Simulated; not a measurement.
The calculation used DFT PBE, scalar-relativistic, plane waves, PAW. All cells share a 420 eV cutoff and Γ-centred k meshes spaced about 0.3 Å⁻¹ or finer (0.25 for metals, 2π included). No spin polarisation in the final relaxations.

Temperature and zero-point effects are left out. All come from trial cells, and lower structures may exist.

Problem. These unrelaxed guesses for Cd4P are each relaxed within their symmetry. Order them by the energy at which they end, lowest first.
A.

```xyz
5
Lattice="3.8189 -4.0102 0.0000 3.8189 4.0102 0.0000 0.0000 0.0000 3.4293" Properties=species:S:1:pos:R:3 pbc="T T T"
Cd    3.8189   -2.4911    1.7146
Cd    3.8189    2.4911    1.7146
Cd    2.1783    0.0000    0.0000
Cd    5.4596    0.0000    0.0000
P     0.0000    0.0000    0.0000
```

B.

```xyz
10
Lattice="0.0000 4.8960 4.8960 4.8960 0.0000 4.8960 4.8960 4.8960 0.0000" Properties=species:S:1:pos:R:3 pbc="T T T"
Cd    8.9094    8.9094    8.9094
Cd    5.7786    5.7786    8.9094
Cd    5.7786    8.9094    5.7786
Cd    8.9094    5.7786    5.7786
Cd    6.4614    6.4614    3.3306
Cd    3.3306    3.3306    3.3306
Cd    6.4614    3.3306    6.4614
Cd    3.3306    6.4614    6.4614
P     4.8960    4.8960    4.8960
P     7.3440    7.3440    7.3440
```

C.

```xyz
5
Lattice="3.7251 0.0000 0.0000 0.0000 3.7251 0.0000 0.0000 0.0000 8.2211" Properties=species:S:1:pos:R:3 pbc="T T T"
Cd    1.8625    1.8625    6.2621
Cd    1.8625    1.8625    1.9590
Cd    0.0000    1.8625    5.0606
Cd    1.8625    0.0000    3.1605
P     0.0000    0.0000    0.0000
```

D.

```xyz
10
Lattice="5.8690 0.0000 0.0000 0.0000 5.8690 0.0000 0.0000 0.0000 6.8477" Properties=species:S:1:pos:R:3 pbc="T T T"
Cd    0.0000    0.0000    0.0000
Cd    2.9345    2.9345    0.0000
Cd    2.9345    0.0000    0.6855
Cd    0.0000    2.9345    6.1622
Cd    1.4672    4.4017    3.4238
Cd    4.4017    1.4672    3.4238
Cd    4.4017    4.4017    3.4238
Cd    1.4672    1.4672    3.4238
P     2.9345    0.0000    5.6992
P     0.0000    2.9345    1.1485
```

Solution. A (ends in Cmmm, 0 meV/atom), B (ends in Fd-3m, 18 meV/atom), C (ends in P-4m2, 59 meV/atom), D (ends in P4/nmm, 71 meV/atom). Even the lowest end lies +0.11 eV/atom against the elements.

The k mesh leaves some 4 meV/atom of noise in the energy of each metallic cell. A magnetic state wasn't ruled out in cells without spin, among them Cmmm, P-4m2. With atoms moved at random, Cmmm (by 53 meV/atom) fell into a lower structure. Without a clear test, and held by symmetry: Fd-3m, P-4m2 and P4/nmm. Some candidate types were left out of the draw beforehand, so a known form may be missing.

Cost: 8 of the runs behind this (PBE cell relaxation; inputs of 5 to 10 atoms) took 20 s to 5.3 min of wall time each (median 71 s), on one thread of Intel Xeon Platinum 8375C (Ice Lake). Launch command: `dft run input.yaml --threads 1 --pin off --max-ram 2560MiB --backend cpu --events-out ev --progress --plain --runs-dir out`. The hosts were shared, so the times are rough. The program was a development build.
